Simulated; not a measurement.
Theory: DFT PBE, scalar-relativistic, plane waves, PAW. Cutoff 420 eV, Γ-centred meshes of about 0.25 Å⁻¹ or finer for metals and 0.3 Å⁻¹ for insulators (2π included), Gaussian smearing. No spin polarisation.

A search over trial structures of SnS gave this relaxed cell.

```yaml
crystal:
  lattice:
    - [0.00000, 2.92508, 2.92508]
    - [2.92508, 0.00000, 2.92508]
    - [2.92508, 2.92508, 0.00000]
  atoms:
    - { symbol: Sn, position: [0.50000, 0.50000, 0.50000] }
    - { symbol: S, position: [0.00000, 0.00000, 0.00000] }
```

Wave vectors count in units of this cell's reciprocal vectors.

Question: Is this structure dynamically stable?

Answer: No. The phonons on a 4×4×4 q mesh of the computed 2-atom cell go imaginary, to 73i cm⁻¹ at q = (0.00, -0.50, -0.50). With atoms moved at random and symmetry off, it falls by 37 meV/atom into Cmc2_1 (No. 36). Conventional cell: a = 4.057 Å, b = 11.729 Å, c = 4.338 Å. Sn has 3 S at 2.63–2.71 Å; S has 3 Sn at 2.63–2.71 Å.

```cif
data_structure
_symmetry_space_group_name_H-M 'Cmc2_1'
_symmetry_Int_Tables_number 36
_cell_length_a 4.0569
_cell_length_b 11.7292
_cell_length_c 4.3375
_cell_angle_alpha 90.000
_cell_angle_beta 90.000
_cell_angle_gamma 90.000
_cell_volume 206.40
loop_
_atom_site_label
_atom_site_type_symbol
_atom_site_symmetry_multiplicity
_atom_site_Wyckoff_symbol
_atom_site_fract_x
_atom_site_fract_y
_atom_site_fract_z
_atom_site_occupancy
Sn1 Sn 4 a 0.50000 0.87502 0.04655 1
S1 S 4 a 0.50000 0.65379 0.95345 1
```

Wall time of the runs, where recorded: PBE cell relaxation (2 runs, 2 to 4 atoms), 7.3 s to 3.1 min each on 1 to 4 threads; PBE phonon run, 6.6 min on 3 threads. They ran on Arm Neoverse V1. Launch command of the longest: `dft run input.yaml --threads 3 --pin off --max-ram 7680MiB --backend cpu --events-out ev --progress --plain --runs-dir out`. This isn't a like-for-like benchmark. The hosts were shared, so the times are rough. The program was a development build.
